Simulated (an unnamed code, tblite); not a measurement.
SnSe: GFN2-xTB, run from Python

These are simulated results from tblite 0.8.0, not measurements. The cell was built from a prototype and was relaxed with r2SCAN in plane waves (unnamed code). It may be hypothetical. It is a single sheet, repeated along a and b, with vacuum along c. All runs are without spin polarisation.

In-plane lattice: a = 4.606 Å, b = 4.161 Å, γ = 90.0°; thickness between the outer nuclei 2.92 Å. Around Sn lie 3 Se at 2.70–2.80 Å; around Se lie 3 Sn at 2.70–2.80 Å.

tblite solves periodic systems at the zone centre alone, so the script builds a cluster of 2×2×1 conventional cells (16 atoms), which folds in a coarse mesh of k points.

The script, run.py:

```python
import json
from ase import Atoms
from ase.build import make_supercell
from ase.units import Bohr, GPa, Hartree
from tblite.interface import Calculator

atoms = Atoms(['Sn', 'Se', 'Sn', 'Se'],
              cell=[[4.60570449, 0.0, 0.0], [0.0, 4.16115548, 0.0], [0.0, 0.0, 28.9676653]],
              scaled_positions=[[0.098283958, 0.0, 0.37827318], [0.501716042, 0.5, 0.369563305], [0.598283958, 0.5, 0.277630559], [0.001716042, 0.0, 0.286340435]],
              pbc=True)
cluster = make_supercell(atoms, [[2, 0, 0], [0, 2, 0], [0, 0, 1]])
calc = Calculator('GFN2-xTB', cluster.numbers, cluster.positions / Bohr, lattice=cluster.cell[:] / Bohr, periodic=cluster.pbc)
calc.set('temperature', 0.02 / Hartree)
calc.set('max-iter', 150)
res = calc.singlepoint()
levels = res.get('orbital-energies') * Hartree
nv = round(res.get('orbital-occupations').sum() / 2)
cells = len(cluster) // len(atoms)
out = {'energy_per_cell': res.get('energy') * Hartree / cells, 'homo': levels[nv - 1], 'lumo': levels[nv],
       'stress': (-res.get('virial') * Hartree / cluster.get_volume() / GPa).tolist(), 'charges': res.get('charges')[:len(atoms)].tolist(), 'electrons': 2 * nv / cells}
json.dump(out, open('results.json', 'w'))
for key, value in out.items():
    print(key, value)
```

Command: `python run.py`.

What it printed:

```
------------------------------------------------------------
  cycle        total energy    energy error   density error
------------------------------------------------------------
      1     -41.79118767134  -4.1804770E+01   8.4259215E-01
      2     -40.96734620205   8.2384147E-01   9.9490446E-01
      3     -43.04506877881  -2.0777226E+00   6.8755584E-01
      4     -43.24381922504  -1.9875045E-01   3.9644895E-01
      5     -43.35292187456  -1.0910265E-01   3.5123189E-01
      6     -43.34965328066   3.2685939E-03   3.0765684E-01
      7     -43.28319760902   6.6455672E-02   2.1153578E-01
      8     -43.24804215201   3.5155457E-02   1.9127966E-01
      9     -43.21313208988   3.4910062E-02   2.0424949E-01
     10     -43.23784096844  -2.4708879E-02   1.8389701E-01
     11     -43.12023452076   1.1760645E-01   2.1689675E-01
     12     -43.28909447419  -1.6885995E-01   6.3370865E-02
     13     -43.28784106118   1.2534130E-03   6.3715200E-02
     14     -43.29279943948  -4.9583783E-03   5.6638058E-02
     15     -43.29739335156  -4.5939121E-03   3.4096635E-02
     16     -43.29894504277  -1.5516912E-03   2.9135216E-02
     17     -43.30054408341  -1.5990406E-03   1.9554385E-02
     18     -43.30098004560  -4.3596219E-04   1.4364881E-02
     19     -43.30139416292  -4.1411732E-04   8.5557943E-03
     20     -43.30146950474  -7.5341823E-05   5.3016845E-03
     21     -43.30148718824  -1.7683498E-05   2.8182701E-03
     22     -43.30149058190  -3.3936620E-06   2.3677585E-03
     23     -43.30149205045  -1.4685506E-06   2.1962770E-03
     24     -43.30148892639   3.1240675E-06   2.2699861E-03
     25     -43.30149000051  -1.0741263E-06   1.8618549E-03
     26     -43.30149916855  -9.1680378E-06   1.1004374E-03
     27     -43.30149851637   6.5217754E-07   1.2199357E-03
     28     -43.30149972656  -1.2101852E-06   8.0209629E-04
     29     -43.30149990392  -1.7736406E-07   7.1231658E-04
     30     -43.30149949625   4.0767036E-07   8.4381585E-04
     31     -43.30149967057  -1.7431539E-07   1.0200098E-03
     32     -43.30150065458  -9.8401872E-07   4.5065194E-04
     33     -43.30150079438  -1.3979206E-07   2.0765896E-04
     34     -43.30150085734  -6.2963309E-08   1.4107509E-04
     35     -43.30150088367  -2.6332508E-08   1.0106028E-04
     36     -43.30150089906  -1.5387222E-08   1.0004922E-04
     37     -43.30150090572  -6.6583610E-09   4.1210146E-05
     38     -43.30150090837  -2.6537919E-09   3.4160671E-05
     39     -43.30150091067  -2.3019879E-09   2.6559052E-05
     40     -43.30150091048   1.8930990E-10   1.4801086E-05
------------------------------------------------------------

energy_per_cell -294.5734641774223
homo -11.1709006836299
lumo -8.21788761637686
stress [[0.4155204516000178, 9.402880209855738e-08, 2.400976694658729e-06], [9.402880211551541e-08, -0.139908534323443, 3.666289563810562e-05], [2.400976694678312e-06, 3.666289563809549e-05, -1.1581963699951283]]
charges [0.46927528650849815, -0.4692846828328388, 0.4692951112229306, -0.4692826479317048]
electrons 20.0
```

The cycle table is in hartree for the whole cluster, and the lines after it are in eV (the energy for one cell). The printed stress is in GPa and positive in compression, and the pressure is its mean diagonal, here averaged over the vacuum too.

GFN2-xTB gives a gap of 2.95 eV. On the same cell, plane-wave PBE (unnamed code, 6×6×1 k points and the special points) gives a gap of 1.19 eV and r2SCAN a gap of 1.48 eV; on shared hosts these took about 42 and 120 core-seconds on the 4-atom cell. Spin-orbit coupling, left out in all these runs, can cut or reorder the gap by tenths of an eV, up to about 1 eV with Pb or Bi. xTB was fitted to molecules, so gaps, charges and pressures of solids can be far off, and the gap also depends on the size of the cluster.

xTB was fitted mostly to molecules, and a small cluster samples few k points, so gaps, pressures and kinks along a curve can be far from a solid's.

No spin-orbit coupling is included; it can move band edges with weight on the heavy atoms by tenths of an eV.
